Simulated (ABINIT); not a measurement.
# TiO (P1) in ABINIT: single point with LDA

Aim: the single point of TiO with LDA.

Program: ABINIT 10.8.3 (patched build). These are calculated values, not measurements. Logs are shortened: lines on timing, memory, paths and dates and some standing lists are left out, and cuts for length are marked. The log counts tension as positive stress, the text compression.

## 1. The cell of the first run

The typed cell holds 2 atoms: a = 3.009 Å, b = 3.009 Å, c = 2.937 Å, α = 90.00°, β = 90.00°, γ = 120.00°.

The cell comes from a database or a generator and needn't be the stable form of this composition.

## 2. Single point, LDA (atoms moved at random)

File run.abi:

```
pp_dirpath "./"
pseudos "Ti.upf, O.upf"

acell 3.00943415 3.0094341569 2.93705863 Angstrom
rprim
     1.0000000000     0.0000000000     0.0000000000
    -0.5000000005     0.8660254035     0.0000000000
     0.0000000000     0.0000000000     1.0000000000
ntypat 2
znucl 22 8
natom 2
typat 1 2
xred
    -0.0118130000    -0.0065750000    -0.0348730000
     0.6819720000     0.3105750000     0.4882210000
chkprim 0
chksymtnons 0
tolsym 1.0e-6

ecut 48.3

kptopt 1
ngkpt 8 8 7
nshiftk 1
shiftk 0.0 0.0 0.0

ixc 7

nband 13
occopt 3
tsmear 0.05 eV

nstep 100
tolvrs 1.0e-10

iomode 3
prtwf 0
prtden 0
prteig 0
prtebands 0
enunit 2
```

Potentials or basis: PseudoDojo NC SR LDA v0.4.1 standard.

On the command line:

```sh
$ abinit run.abi > log 2>&1
```

run.abo:

```text
.Version 10.8.3 of ABINIT
 Symmetries : space group P1 (#  1); Bravais aP (primitive triclinic)
================================================================================
 Values of the parameters that define the memory need of the present run
     intxc =       0    ionmov =       0      iscf =       7    lmnmax =       6
     lnmax =       6     mgfft =      36  mpssoang =       3    mqgrid =    3001
     natom =       2  nloc_mem =       1    nspden =       1   nspinor =       1
    nsppol =       1      nsym =       1    n1xccc =    2501    ntypat =       2
    occopt =       3   xclevel =       1
       mpw =        2509          nfft =       46656          nkpt =         226
================================================================================
================================================================================

--------------------------------------------------------------------------------
------------- Echo of variables that govern the present computation ------------
--------------------------------------------------------------------------------
 -outvars: echo values of preprocessed input variables --------
            acell      5.6870063375E+00  5.6870063505E+00  5.5502364264E+00 Bohr
              amu      4.78800000E+01  1.59994000E+01
          chkprim           0
      chksymtnons           0
             ecut      4.83000000E+01 Hartree
           enunit           2
                       outvar_i_n : Printing only first  50 k-points.
              ixc           7
                       outvar_i_n : Printing only first  50 k-points.
         kptrlatt        8    0    0      0    8    0      0    0    7
          kptrlen      3.88516550E+01
            natom           2
            nband          13
            ngfft          36      36      36
             nkpt         226
            nstep         100
             nsym           1
           ntypat           2
                       prtocc : prtvol=0, do not print more k-points.
           occopt           3
           prtden           0
        prtebands           0
           prteig           0
            prtwf           0
            rprim      1.0000000000E+00  0.0000000000E+00  0.0000000000E+00
                      -5.0000000050E-01  8.6602540350E-01  0.0000000000E+00
                       0.0000000000E+00  0.0000000000E+00  1.0000000000E+00
          spgroup           1
           tolsym      1.00000000E-06
           tolvrs      1.00000000E-10
           tsmear      1.83746611E-03 Hartree
            typat      1  2
                       outvars : Printing only first  50 k-points.
           xangst     -2.5656930813E-02 -1.7136070277E-02 -1.0242404560E-01
                       1.5850223190E+00  8.0943498501E-01  1.4339337014E+00
            xcart     -4.8484572468E-02 -3.2382479699E-02 -1.9355339490E-01
                       2.9952580864E+00  1.5296104384E+00  2.7097419783E+00
             xred     -1.1813000000E-02 -6.5750000000E-03 -3.4873000000E-02
                       6.8197200000E-01  3.1057500000E-01  4.8822100000E-01
            znucl       22.00000    8.00000

================================================================================

 chkinp: Checking input parameters for consistency.

================================================================================
== DATASET  1 ==================================================================

--- !DatasetInfo
iteration_state: {dtset: 1, }
dimensions: {natom: 2, nkpt: 226, mband: 13, nsppol: 1, nspinor: 1, nspden: 1, mpw: 2509, }
cutoff_energies: {ecut:  48.3, pawecutdg:  -1.0, }
electrons: {nelect:   1.80000000E+01, charge:   0.00000000E+00, occopt:   3.00000000E+00, tsmear:   1.83746611E-03, }
meta: {optdriver: 0, ionmov: 0, optcell: 0, iscf: 7, paral_kgb: 0, }
...

 Exchange-correlation functional for the present dataset will be:
  LDA: Perdew-Wang 92 LSD fit to Ceperley-Alder data - ixc=7
  J.P.Perdew and Y.Wang, PRB 45, 13244 (1992)

 Real(R)+Recip(G) space primitive vectors, cartesian coordinates (Bohr,Bohr^-1):
 R(1)=  5.6870063  0.0000000  0.0000000  G(1)=  0.1758394  0.1015209  0.0000000
 R(2)= -2.8435032  4.9250920  0.0000000  G(2)=  0.0000000  0.2030419  0.0000000
 R(3)=  0.0000000  0.0000000  5.5502364  G(3)=  0.0000000  0.0000000  0.1801725
 Unit cell volume ucvol=  1.5545673E+02 bohr^3
 Angles (23,13,12)=  9.00000000E+01  9.00000000E+01  1.20000000E+02 degrees

 getcut: wavevector=  0.0000  0.0000  0.0000  ngfft=  36  36  36
         ecut(hartree)=     48.300   => boxcut(ratio)=   2.02339

--- Pseudopotential description ------------------------------------------------
- pspini: atom type   1  psp file is ./Ti.upf
12 -1012 2 -1 1568                            pspcod,pspxc,lmax,lloc,mmax
     nproj     2     2     2

- pspini: atom type   2  psp file is ./O.upf
12 -1012 2 -1 926                             pspcod,pspxc,lmax,lloc,mmax
     nproj     2     2     1

   3.80145923E+02                                ecore*ucvol(ha*bohr**3)
--------------------------------------------------------------------------------

================================================================================

--- !BeginCycle
iteration_state: {dtset: 1, }
solver: {iscf: 7, nstep: 100, nline: 4, wfoptalg: 0, }
tolerances: {tolvrs: 1.00E-10, }
...

     iter   Etot(hartree)      deltaE(h)  residm     vres2
 ETOT  1  -75.786139222860    -7.579E+01 2.480E-01 5.731E+02
 ETOT  2  -75.198909024994     5.872E-01 2.030E-01 3.453E+03
 ETOT  3  -75.939063389380    -7.402E-01 2.099E-02 3.502E+01
 ETOT  4  -75.945781253808    -6.718E-03 3.388E-02 6.621E+00
 ETOT  5  -75.946120813317    -3.396E-04 1.184E-02 4.077E+00
 ETOT  6  -75.946790531160    -6.697E-04 2.349E-02 9.209E-02
 ETOT  7  -75.946807579665    -1.705E-05 7.656E-03 9.973E-03
 ETOT  8  -75.946809529780    -1.950E-06 2.234E-03 4.691E-04
 ETOT  9  -75.946809637869    -1.081E-07 2.930E-04 2.353E-05
 ETOT 10  -75.946809644000    -6.131E-09 4.534E-04 2.625E-06
 ETOT 11  -75.946809644621    -6.213E-10 1.630E-04 1.611E-08
 ETOT 12  -75.946809644643    -2.183E-11 3.446E-04 5.627E-10
 ETOT 13  -75.946809644651    -7.233E-12 1.680E-04 1.911E-11

 At SCF step   13       vres2   =  1.91E-11 < tolvrs=  1.00E-10 =>converged.

 Cartesian components of stress tensor (hartree/bohr^3)
  sigma(1 1)=  1.33113381E-03  sigma(3 2)=  1.86012306E-05
  sigma(2 2)=  1.28870595E-03  sigma(3 1)= -4.16379885E-05
  sigma(3 3)=  1.20839183E-03  sigma(2 1)= -7.26051982E-05

--- !ResultsGS
iteration_state: {dtset: 1, }
comment   : Summary of ground state results
lattice_vectors:
- [  5.6870063,   0.0000000,   0.0000000, ]
- [ -2.8435032,   4.9250920,   0.0000000, ]
- [  0.0000000,   0.0000000,   5.5502364, ]
lattice_lengths: [   5.68701,    5.68701,    5.55024, ]
lattice_angles: [ 90.000,  90.000, 120.000, ] # degrees, (23, 13, 12)
lattice_volume:   1.5545673E+02
convergence: {deltae: -7.233E-12, res2:  1.911E-11, residm:  1.680E-04, diffor: null, }
etotal    :  -7.59468096E+01
entropy   :   0.00000000E+00
fermie    :   3.61550191E-01
cartesian_stress_tensor: # hartree/bohr^3
- [  1.33113381E-03,  -7.26051982E-05,  -4.16379885E-05, ]
- [ -7.26051982E-05,   1.28870595E-03,   1.86012306E-05, ]
- [ -4.16379885E-05,   1.86012306E-05,   1.20839183E-03, ]
pressure_GPa:  -3.7543E+01
xred      :
- [ -1.1813E-02,  -6.5750E-03,  -3.4873E-02, Ti]
- [  6.8197E-01,   3.1057E-01,   4.8822E-01,  O]
cartesian_forces: # hartree/bohr
- [  7.89516359E-03,  -3.25648890E-03,   5.34324027E-03, ]
- [ -7.89516359E-03,   3.25648890E-03,  -5.34324027E-03, ]
force_length_stats: {min:   1.00741523E-02, max:   1.00741523E-02, mean:   1.00741523E-02, }
...

 Integrated electronic density in atomic spheres:
 ------------------------------------------------
 Atom  Sphere_radius  Integrated_density
    1        2.00000          9.48629038
    2        2.00000          6.11642336
================================================================================

 ----iterations are completed or convergence reached----

 Mean square residual over all n,k,spin=   46.802E-08; max=  16.802E-05
 reduced coordinates (array xred) for    2 atoms
      -0.011813000000     -0.006575000000     -0.034873000000
       0.681972000000      0.310575000000      0.488221000000
 rms dE/dt=  3.8196E-02; max dE/dt=  4.4900E-02; dE/dt below (all hartree)
    1      -0.044899831786      0.038488413759     -0.029655987075
    2       0.044899859009     -0.038488446415      0.029656506442

 cartesian coordinates (angstrom) at end:
    1     -0.02565693081325    -0.01713607027749    -0.10242404560399
    2      1.58502231903686     0.80943498500843     1.43393370139723

 cartesian forces (hartree/bohr) at end:
    1      0.00789516359455    -0.00325648889690     0.00534324026581
    2     -0.00789516359455     0.00325648889690    -0.00534324026581
 frms,max,avg= 5.8163145E-03 7.8951636E-03  -2.393E-09  1.933E-09 -4.679E-08 h/b

 cartesian forces (eV/Angstrom) at end:
    1      0.40598563537096    -0.16745539190566     0.27476046167708
    2     -0.40598563537096     0.16745539190566    -0.27476046167708
 frms,max,avg= 2.9908692E-01 4.0598564E-01  -1.231E-07  9.942E-08 -2.406E-06 e/A
 length scales=  5.687006337454  5.687006350493  5.550236426434 bohr
              =  3.009434150000  3.009434156900  2.937058630000 angstroms
 Fermi (or HOMO) energy (hartree) =   0.36155   Average Vxc (hartree)=  -0.45665
 Eigenvalues (hartree) for nkpt= 226  k points:
 kpt#   1, nband= 13, wtk=  0.00223, kpt=  0.0000  0.0000  0.0000 (reduced coord)
  -1.74554   -0.88267   -0.87425   -0.87383   -0.38914    0.17438    0.17497    0.18390
   0.27793    0.37193    0.40798    0.41892    0.42306
      occupation numbers for kpt#   1
   2.00000    2.00000    2.00000    2.00000    2.00000    2.00000    2.00000    2.00000
   2.00000    0.00701    0.00000    0.00000    0.00000
 prteigrs : prtvol=0 or 1, do not print more k-points.

 Fermi (or HOMO) energy (eV) =   9.83828   Average Vxc (eV)= -12.42599
 Eigenvalues (   eV  ) for nkpt= 226  k points:
 kpt#   1, nband= 13, wtk=  0.00223, kpt=  0.0000  0.0000  0.0000 (reduced coord)
 -47.49851  -24.01874  -23.78954  -23.77818  -10.58897    4.74512    4.76129    5.00405
   7.56297   10.12078   11.10180   11.39939   11.51210
 prteigrs : prtvol=0 or 1, do not print more k-points.

--- !EnergyTerms
iteration_state     : {dtset: 1, }
comment             : Components of total free energy in Hartree
kinetic             :  3.43742385096017E+01
hartree             :  1.46202761520866E+01
xc                  : -1.27145059116847E+01
Ewald energy        : -5.73031154135974E+01
psp_core            :  2.44534869929928E+00
local_psp           : -5.50256910860698E+01
non_local_psp       : -2.34333490678138E+00
internal            : -7.59467839571456E+01
'-kT*entropy'       : -2.56875048728221E-05
total_energy        : -7.59468096446505E+01
total_energy_eV     : -2.06661797139058E+03
band_energy         : -8.04664625480340E+00
...

 Cartesian components of stress tensor (hartree/bohr^3)
  sigma(1 1)=  1.33113381E-03  sigma(3 2)=  1.86012306E-05
  sigma(2 2)=  1.28870595E-03  sigma(3 1)= -4.16379885E-05
  sigma(3 3)=  1.20839183E-03  sigma(2 1)= -7.26051982E-05

-Cartesian components of stress tensor (GPa)         [Pressure= -3.7543E+01 GPa]
- sigma(1 1)=  3.91633089E+01  sigma(3 2)=  5.47267098E-01
- sigma(2 2)=  3.79150379E+01  sigma(3 1)= -1.22503192E+00
- sigma(3 3)=  3.55521151E+01  sigma(2 1)= -2.13611868E+00

== END DATASET(S) ==============================================================
================================================================================

 -outvars: echo values of variables after computation  --------
            acell      5.6870063375E+00  5.6870063505E+00  5.5502364264E+00 Bohr
           etotal     -7.5946809645E+01
            fcart      7.8951635946E-03 -3.2564888969E-03  5.3432402658E-03
                      -7.8951635946E-03  3.2564888969E-03 -5.3432402658E-03
            rprim      1.0000000000E+00  0.0000000000E+00  0.0000000000E+00
                      -5.0000000050E-01  8.6602540350E-01  0.0000000000E+00
                       0.0000000000E+00  0.0000000000E+00  1.0000000000E+00
           strten      1.3311338121E-03  1.2887059457E-03  1.2083918306E-03
                       1.8601230575E-05 -4.1637988481E-05 -7.2605198197E-05
           xangst     -2.5656930813E-02 -1.7136070277E-02 -1.0242404560E-01
                       1.5850223190E+00  8.0943498501E-01  1.4339337014E+00
             xred     -1.1813000000E-02 -6.5750000000E-03 -3.4873000000E-02
                       6.8197200000E-01  3.1057500000E-01  4.8822100000E-01
 Calculation completed.
```

Run time: 3.6 min. Hardware: 1 thread of Arm Neoverse V2, shared host; peak memory 0.17 GiB.

What came out:

```yaml
Free_energy: -2066.6180 eV
Pressure: -37.5 GPa
Largest_force: 0.518 eV/Å
Band_gap_on_the_k_mesh: 0.12 eV, direct
Valence_electrons_inside_the_program's_atomic_spheres: Ti 9.49; O 6.12
```

Forces in eV/Å, atoms in the order of the input:
```
Ti   0.406 -0.167  0.275
O   -0.406  0.167 -0.275
```

Caveat: the cell as given lies far from equilibrium; an odd mesh through Γ misses points on the zone boundary, where band edges often lie.
